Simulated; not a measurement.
Level of theory: DFT PBE, scalar-relativistic, plane waves, PAW. All cells share a 420 eV cutoff and Γ-centred k meshes spaced at most about 0.3 Å⁻¹ (2π included). No spin polarisation.

These are static total energies at zero pressure.

Two relaxed structures of ZrPb2O4:

A. Space group Pbam (No. 55), orthorhombic, a = 7.058 Å, b = 10.123 Å, c = 3.357 Å. Zr has 6 O at 2.12–2.15 Å; Pb has 3 O at 2.29–2.42 Å and 1 O at 2.76 Å; around O on its first site lie 1 Zr at 2.12 Å and 2 Pb at 2.29 Å; O on its second site has 2 Zr at 2.15 Å, 1 Pb at 2.42 Å, 1 O at 2.69 Å and 1 Pb at 2.76 Å.

B. Space group Cmce (No. 64), orthorhombic, a = 5.857 Å, b = 12.885 Å, c = 5.993 Å. Zr has 6 O at 2.11–2.15 Å and 8 Pb at 3.45–3.72 Å; Pb has 2 O at 2.43–2.44 Å, 6 O at 2.82–2.95 Å, 4 Zr at 3.45–3.72 Å and 1 O at 3.57 Å; around O on a site of symmetry 2 lie 2 Zr at 2.11 Å, 4 Pb at 2.82–2.95 Å and 8 O at 2.93–3.06 Å; around O on a site of symmetry m lie 1 Zr at 2.15 Å, 2 Pb at 2.43–2.44 Å, 2 Pb at 2.94 Å and 4 O at 2.96–3.06 Å.

Question: Which would you expect to be lower, and how large is the difference?

Answer: A is lower, by 21 meV/atom. A has space group Pbam (No. 55), 17.1 Å³/atom and a gap of 1.62 eV on its mesh; B has space group Cmce (No. 64), 16.2 Å³/atom and a gap of 2.19 eV. Counting O atoms around Pb and Zr (those within 1.25 times the shortest such distance or 1.15 times the sum of covalent radii, 1.27 where that leaves under three; a plus sign parts nearer from farther groups), A has Zr 6, Pb 3+1 and B has Zr 6, Pb 2+6. The lower one is the more open, so pressure narrows the difference. Both come from invented guesses.

Spin–orbit coupling, which can matter for Pb, is left out. Kohn–Sham gaps at this level usually fall short of measured ones. The missing spin–orbit coupling can work the other way here. Cells relaxed within their symmetry can be saddle points.
